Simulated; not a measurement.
# CuF: a single-point run

The task is a single-point run on CuF. The structure is shown as the input types it. The cell is built on a prototype (zincblende) and needn't be the phase found in nature.

Method: density functional or hybrid calculation with the settings of its input, plane waves (as first typed).

2 further runs of the same task are left out: 1 for a known fault of the program, 1 that didn't finish.

## Step 1: The starting structure

The structure is cubic, space group F-43m (No. 216). The conventional cell has a = 4.780 Å, b = 4.780 Å, c = 4.780 Å, α = 90.00°, β = 90.00°, γ = 90.00°. Around Cu (site symmetry -43m) lie 4 F at 2.07 Å. Around F (site symmetry -43m) lie 4 Cu at 2.07 Å.

Coordinates:

```
Cu F
1.0
     0.00000    2.38992    2.38992
     2.38992    0.00000    2.38992
     2.38992    2.38992    0.00000
Cu F
1 1
Direct
  0.00000 0.00000 0.00000
  0.25000 0.25000 0.25000
```

## Step 2: Running it

Contents of input.yaml:

```yaml
crystal:
  lattice:
    - [0.0, 2.3899233603, 2.3899233603]
    - [2.3899233603, 0.0, 2.3899233603]
    - [2.3899233603, 2.3899233603, 0.0]
  atoms:
    - { symbol: Cu, position: [0.0, 0.0, 0.0] }
    - { symbol: F, position: [0.25, 0.25, 0.25] }
kpoints:
  mp_grid: { grid: [4, 4, 4] }
hamiltonian:
  xc: hse06
scf:
  occupations: { method: fermi_dirac, width: 0.02 }
  n_extra_bands: 4
  max_iter: 74
output:
  forces: true
  stress: true
  eigenvalues: true
basis:
  ecutwfc: 120
```

Command:

```console
$ dft run input.yaml --threads 4 --pin off --max-ram 3686MiB --backend cpu --events-out ev --progress --plain --runs-dir out
```

**Question.** How will this run end, and is anything wrong with its input?

The run converged and reported no error, with warnings (cutoff below recommended, stress exchange threshold loose, stress scf threshold loose). It gives a pressure of -51 GPa, which is large.

The suspect setting: basis.ecutwfc is 120. The basis cutoff is far too low: the plane waves can't represent the orbitals near the cores. The potentials' recommended cutoff is 420 eV.

To check: delete basis.ecutwfc (the default then holds).

Cost: of two timed runs behind this (inputs of 2 atoms), the shorter took 1.5 s of wall time and the longer 3.5 s, on 4 threads of Arm Neoverse V1. For example: HSE06 single point, 3.5 s. The hosts were shared, so the times are rough. The program was a development build.
